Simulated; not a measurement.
Input file of a DFT run on ThP with the program:

```yaml
crystal:
  lattice:
    - [0.0, 2.954548634, 2.954548634]
    - [2.954548634, 0.0, 2.954548634]
    - [2.954548634, 2.954548634, 0.0]
  atoms:
    - { symbol: Th, position: [0.5, 0.5, 0.5] }
    - { symbol: P, position: [0.0, 0.0, 0.0] }
basis:
  ecutwfc: 420
  ecutrho_ratio: 4
kpoints:
  mp_grid: { grid: [8, 8, 8] }
hamiltonian:
  xc: pbe
scf:
  occupations: { method: gaussian, width: 0.05 }
output:
  forces: true
  stress: true
  eigenvalues: true
```

Launched as:
```sh
dft run input.yaml --threads 8 --pin off --max-ram 12288MiB --backend cpu --events-out ev --progress --plain --runs-dir out
```

The start was a prototype's sites filled with these elements; the Crystallography Open Database holds the compound in this structure.

Question: What will the run give?

Answer: Pressure -2.8 GPa, gap on the mesh zero (metallic) (PBE, scalar-relativistic).

What the program printed, in part:

```
Pseudopotentials: kind: paw
Pseudopotential: Th, paw, valence charge 12, recommended cutoff 420 eV (normal), Th.paw
Pseudopotential: P, paw, valence charge 5, recommended cutoff 420 eV (normal), P.paw
Crystal: 2 atoms, lattice volume = 51.583 Å³
Basis set: ecut = 420 eV, 965 PW (Γ), exchange–correlation on 60×60×60 points (8 copies of the dense FFT grid, shifted against one another)
Bands: 13, of which v1, the nominal top of the filled ones, is band 9 counted from 1 (8 counted from 0)
Symmetry: 48 space group operations
Space group: Fm-3m (ITA 225), of the structure as read, at distance tolerance 3.7e-5 Å
k-points: 29 of 512
Initial density: superposition of atomic densities (neutral atoms: chi_scale 0, normalization atom), corrected by the library's trained network
Initial wavefunctions: pseudopotential atomic-orbital guess
Functional: x = pbe(κ = 0.804, μ = 0.21951), c = pbe(β = 0.06672)
```

```
SCF iter   1: F=—  HF=-13992.478915 eV  |F-HF|=—  |Δ(HF+E_count)|=         —  Δρ=1.45e-3  dr2=3.97e-4  ethr=1.77e-3  ⟨swp⟩=5.7  Hψ=2031  notcnv=0
SCF iter   2: F=—  HF=-13992.478426 eV  |F-HF|=—  |Δ(HF+E_count)|=   4.89e-4  Δρ=6.44e-4  dr2=7.82e-5  ethr=2.33e-6  ⟨swp⟩=2.1  Hψ=926  notcnv=0  defer=2
SCF iter   3: F=—  HF=-13992.478524 eV  |F-HF|=—  |Δ(HF+E_count)|=   9.79e-5  Δρ=2.26e-4  dr2=3.07e-5  ethr=4.60e-7  ⟨swp⟩=2.4  Hψ=572  notcnv=0  defer=3
SCF iter   4: F=—  HF=-13992.478526 eV  |F-HF|=—  |Δ(HF+E_count)|=   2.25e-6  Δρ=5.89e-5  dr2=1.36e-6  ethr=1.80e-7  ⟨swp⟩=2.0  Hψ=501  notcnv=0  defer=2
SCF iter   5: F=-13992.478527 eV  HF=-13992.478527 eV  |F-HF|=5.13e-8  |Δ(HF+E_count)|=   3.70e-7  Δρ=1.74e-5  dr2=4.52e-8  ethr=8.00e-9  ⟨swp⟩=2.0  Hψ=499  notcnv=0  defer=2
SCF iter   6: F=-13992.478527 eV  HF=-13992.478527 eV  |F-HF|=7.82e-10  |Δ(HF+E_count)|=   5.76e-8  Δρ=4.93e-6  dr2=4.10e-9  ethr=2.66e-10  ⟨swp⟩=5.5  Hψ=1987  notcnv=0
```

```
SCF 1 converged in 6 iterations: F = -13992.478527 eV  dr2 = 4.10e-9
SCF converged after 6 iterations
Free energy (F): -13992.478527 eV
E sigma→0 (E₀):  -13992.477679 eV
Entropy (-TS):   -0.001695 eV (-0.848 meV/atom)
Fermi energy:    12.583229 eV
--- Forces (eV/Å), atoms counted from 1 ---
  atom   1  Th     0.00000000     0.00000000     0.00000000
  atom   2  P      0.00000000     0.00000000     0.00000000
--- Stress (GPa, compression-positive) ---
       -2.781483       0.000000       0.000000
        0.000000      -2.781483       0.000000
        0.000000       0.000000      -2.781483
  P = ⅓ Tr σ = -2.7815 GPa (-27.815 kbar)
```

Spin–orbit coupling, which matters for such heavy elements, is left out. The cell is a metal with an odd number of electrons, and spin polarisation wasn't tried.

Time and hardware: the PBE single point behind this (2 atoms in its input) took 0.49 s on 8 threads (processor not recorded). The program was a development build.
